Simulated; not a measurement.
**Ta2Si: rattling a relaxed structure**

Computed with an electronic-structure code, DFT PBE, scalar-relativistic, plane waves, PAW. Cutoff 420 eV; k points 14×14×14 on the computed 3-atom cell (Γ-centred); Gaussian smearing, width 0.10 eV; no spin polarisation.

The cell below (3 atoms, Fm-3m (No. 225)) is relaxed within its symmetry. It is a trial structure, and others of Ta2Si can lie lower.

```
CELL_PARAMETERS angstrom
0.00000 3.02277 3.02277
3.02277 0.00000 3.02277
3.02277 3.02277 0.00000
ATOMIC_POSITIONS crystal
Ta 0.25000 0.25000 0.25000
Ta 0.75000 0.75000 0.75000
Si 0.00000 0.00000 0.00000
```

For the test a repeat of it with 6 atoms was strained at random by about 1.5 %, the atoms were moved at random (σ = 0.10 Å), and all was relaxed without symmetry on a coarse k mesh with 0.1 eV smearing.

For metals, differences of a few meV/atom aren't resolved. Spin–orbit coupling is left out.

Q: Is the structure stable against such a distortion?

A: It returns to Fm-3m (No. 225), within 1 meV/atom of the start's energy. No instability shows in this cell, though one random start can't exclude a very soft mode.

Cost: 3 runs of about 5.4 core-minutes in all, on Arm Neoverse V1 (shared hosts).